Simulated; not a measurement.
**Structure relaxation of TiSi3**

The calculation used an electronic-structure code, DFT PBE, scalar-relativistic, plane waves, PAW. Cutoff 420 eV, Γ-centred k mesh, Gaussian smearing, no spin polarisation in the final step.

TiSi3 was placed on the BiF3 (D0_3) structure type (Fm-3m, No. 225), with Ti in place of Bi, Si in place of F, at a guessed volume.

```
CELL_PARAMETERS angstrom
0.00000 3.23377 3.23377
3.23377 0.00000 3.23377
3.23377 3.23377 0.00000
ATOMIC_POSITIONS crystal
Ti 0.00000 0.00000 0.00000
Si 0.50000 0.50000 0.50000
Si 0.25000 0.25000 0.25000
Si 0.75000 0.75000 0.75000
```

Cell and atoms relax at zero pressure; the relaxation can't lower the symmetry of the start. After a coarse first stage the cell is made exact in the group found at 0.06 Å.

The zero of energy is the elements' standard structures at the same level; no fitted shifts are applied.

Question: What does it relax into?

Answer: It keeps Fm-3m (No. 225). The result has the BiF3 (D0_3) structure. Conventional cell: a = 6.235 Å. Ti is coordinated by 8 Si at 2.70 Å and 6 Si at 3.12 Å; Si on Wyckoff site b (1 atom of the primitive cell) has 8 Si at 2.70 Å and 6 Ti at 3.12 Å; Si on Wyckoff site c (2 atoms of the primitive cell) has 4 Si at 2.70 Å, 4 Ti at 2.70 Å and 6 Si at 3.12 Å.

Space group Fm-3m (No. 225). a = 6.235 Å, b = 6.235 Å, c = 6.235 Å, α = 90.00°, β = 90.00°, γ = 90.00°
| atom | site | symmetry | x | y | z |
| --- | --- | --- | --- | --- | --- |
| Ti | 4a | m-3m | 0.0000 | 0.0000 | 0.0000 |
| Si | 4b | m-3m | 0.5000 | 0.0000 | 0.0000 |
| Si | 8c | -43m | 0.2500 | 0.7500 | 0.7500 |

Question: What are its volume, energy, density and gap?

Answer: The volume per atom is 15.15 Å³ and the density is 3.62 g/cm³. The energy over the elements is 0.31 eV/atom and the gap on the 14×14×14 mesh is 0 eV (a metal).

The final run used a 14×14×14 mesh on its 4-atom cell and 0.10 eV smearing. For metals, differences of a few meV/atom aren't resolved. A structure relaxed within its symmetry needn't be a true minimum.

Cost: 3 runs of about 0.44 core-minutes in all, on Arm Neoverse V2 (shared hosts).